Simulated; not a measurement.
# Field gradients at the nuclei in Ta₂O₅ at a changed volume

The cell is a COD entry, relaxed with PBE at fixed cell and then changed (volume scaled by 0.96, ions relaxed).

Space group Pccm (No. 49); a = 3.6273, b = 6.1330, c = 7.6887 Å.

```
site  Wyckoff  site symmetry       x       y       z
 Ta1       2b          ..2/m  0.5000  0.5000  0.5000
 Ta3       2a          ..2/m  0.0000  0.0000  0.5000
  O5       4q            ..m  0.9991  0.6775  0.5000
  O9       2h            222  0.5000  0.5000  0.7500
 O11       2d          ..2/m  0.5000  0.0000  0.5000
 O13       2e            222  0.0000  0.0000  0.7500
```

One atom of each set is listed.

All values are calculated (DFT, PBE, plane waves and PAW, scalar-relativistic, 420 eV cutoff, Γ-centred 7×4×3 k-points, Fermi–Dirac smearing 0.02 eV), not measured.

Conventions: |V_zz| ≥ |V_yy| ≥ |V_xx|, η = (V_xx − V_yy)/V_zz, C_Q = eQV_zz/h. ν_Q = 3|C_Q|/[2I(2I − 1)].

181Ta: I = 7/2, Q = 3170 mb; ¹⁷O: I = 5/2, Q = -25.58 mb. Nuclear quadrupole moments: year-2017 set (Pyykkö).

(1) Give the quadrupolar parameters of the distinct sites.

Answers

(1) 

```tsv
site	atoms	first shell	C_Q (MHz)	η	ν_Q (MHz)
Ta1	2	6 O at 1.92–2.12 Å	5859	0.75	418
Ta3	2	6 O at 1.81–1.98 Å	3953	0.95	282
O5	4	3 Ta at 1.98–2.12 Å	-3.81	0.43	0.571
O9	2	2 Ta at 1.92 Å, angle 180°	-1.65	0.77	0.248
O11	2	2 Ta at 1.81 Å, angle 180°	-4.58	0.20	0.686
O13	2	2 Ta at 1.92 Å, angle 180°	1.26	0.75	0.189
```

This high-symmetry form of Ta2O5 is unstable when cold, to bending of the straight metal–oxygen–metal chains of this idealised model. The symmetry of the cell holds that distortion back, wholly or in part, and it would change the field gradients, the more the larger the distortion. Without spin–orbit coupling the gradients at and beside Ta can be off by some per cent, at some sites by more. With these PAW files V_zz is typically within 2 to 3 % of all-electron values, but misses above 10 % occur on Ta. With a gap of 0.5 eV on this mesh, the gradients can still move by some per cent as the k-mesh gets denser. At this changed cell the PBE pressure is 20 GPa. Where η is near 1 the sign of V_zz means little.

The relaxation (3 steps) took 16 s of wall time (59 s of CPU time) and 0.72 GiB at its peak, on 4 threads of Arm Neoverse V1 (aarch64; 8 cores open to the job, memory cap 8.0 GiB, no GPU), a shared host with a load of 0.3 a core.
